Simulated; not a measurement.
Method: DFT PBE, scalar-relativistic, plane waves, PAW. All cells share a 420 eV cutoff and Γ-centred k meshes spaced at most about 0.3 Å⁻¹ (2π included). No spin polarisation.

Each guess is relaxed in cell and atoms at zero pressure, on a coarse mesh first where it starts far from rest and then on a converged one. The steps can't lower the symmetry of the start, but it can rise. Energies are static (0 K, no zero-point motion).

Two unrelaxed guesses for ScAl3N4:

A.

```yaml
crystal:
  lattice:
    - [3.35122, 0.00000, 0.00000]
    - [0.00000, 3.35122, 0.00000]
    - [0.00000, 0.00000, 9.47868]
  atoms:
    - { symbol: Sc, position: [0.00000, 0.00000, 0.50000] }
    - { symbol: Al, position: [0.00000, 0.00000, 0.00000] }
    - { symbol: Al, position: [0.50000, 0.50000, 0.75000] }
    - { symbol: Al, position: [0.50000, 0.50000, 0.25000] }
    - { symbol: N, position: [0.00000, 0.00000, 0.75000] }
    - { symbol: N, position: [0.50000, 0.50000, 0.50000] }
    - { symbol: N, position: [0.00000, 0.00000, 0.25000] }
    - { symbol: N, position: [0.50000, 0.50000, 0.00000] }
```

B.

```yaml
crystal:
  lattice:
    - [3.35122, 0.00000, 0.00000]
    - [0.00000, 3.35122, 0.00000]
    - [0.00000, 0.00000, 9.47868]
  atoms:
    - { symbol: Sc, position: [0.50000, 0.50000, 0.50000] }
    - { symbol: Al, position: [0.00000, 0.00000, 0.75000] }
    - { symbol: Al, position: [0.50000, 0.50000, 0.00000] }
    - { symbol: Al, position: [0.00000, 0.00000, 0.25000] }
    - { symbol: N, position: [0.50000, 0.00000, 0.87500] }
    - { symbol: N, position: [0.00000, 0.50000, 0.12500] }
    - { symbol: N, position: [0.50000, 0.00000, 0.37500] }
    - { symbol: N, position: [0.00000, 0.50000, 0.62500] }
```

Problem. Which guess leads to the lower structure, and by how much?

Solution. B ends lower, by 78 meV/atom. A: P4/mmm at 13.3 Å³/atom → P4/mmm at 9.3 Å³/atom; B: P-4m2 at 13.3 Å³/atom → P-4m2 at 11.6 Å³/atom. Counting N atoms around Al and Sc (those within 1.25 times the shortest such distance or 1.15 times the sum of covalent radii), the end of A has Sc 6, Al 6 and the end of B has Sc 4, Al 4. End of A. Conventional cell: a = 2.995 Å, c = 8.329 Å. Around Sc lie 6 N at 2.12–2.20 Å, 4 Sc at 3.00 Å and 8 Al at 3.04 Å; Al on a site of symmetry 4/mmm has 2 N at 1.97 Å and 4 N at 2.12 Å; N on a site of symmetry 4mm is surrounded by 1 Al at 1.97 Å, 4 Al at 2.12 Å and 1 Sc at 2.20 Å; 3 more sites not described. End of B. Conventional cell: a = 3.194 Å, c = 9.088 Å. Sc is surrounded by 4 N at 2.07 Å; around Al on a site of symmetry 2mm lie 4 N at 1.92–1.93 Å; N on its first site is surrounded by 4 Al at 1.92 Å; 2 more sites not described.

Ends held by symmetry can be saddle points.
